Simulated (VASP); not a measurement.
Mn, 1 atom in the cell. Symmetry: Pm-3m, No. 221, cubic system. The conventional cell has a = 2.288 Å, b = 2.288 Å, c = 2.288 Å, α = 90.00°, β = 90.00°, γ = 90.00°. Mn (site symmetry m-3m) has 6 Mn at 2.29 Å as nearest neighbours. This isn't the form of Mn at room conditions, which is a 58-atom cubic cell.

```yaml
Program: VASP 6.6.1
Task: density of states
Functional: PBE
Potentials_or_basis: VASP PAW PBE potentials, release 64 (Mn_pv)
Cutoff: 520 eV
k_mesh: 14 × 14 × 14
Occupations: fermi-dirac, width 0.05 eV
Spin: collinear spin, typed start
Starting_moments: "[4.0] μB"
Dipole_correction: no
k_mesh_for_the_DOS: 21 × 21 × 21
Occupations_for_the_DOS: tetrahedron
Further_INCAR_settings: ALGO = Normal; EDIFF = 1e-06
```

Potentials or basis: VASP PAW PBE potentials, release 64 (Mn_pv).

Launch:

```sh
$ cat potpaw_PBE.64/Mn_pv/POTCAR > POTCAR
$ cp INCAR.step1 INCAR
$ cp KPOINTS.step1 KPOINTS
$ mpirun -np 1 vasp_std > vasp.out
$ cp INCAR.step2 INCAR
$ cp KPOINTS.step2 KPOINTS
$ mpirun -np 1 vasp_std > vasp.out
```

Hardware: 1 thread of Intel(R) Xeon(R) Platinum 8259CL CPU @ 2.50GHz (Skylake/Cascade Lake) (shared host).

Q: Estimate the wall time of this run.

A: Wall time 65 s on 1 thread of Intel(R) Xeon(R) Platinum 8259CL CPU @ 2.50GHz (Skylake/Cascade Lake), with other jobs on the host, peak memory 0.19 GiB. Counts: scf iterations 7, k points 286.
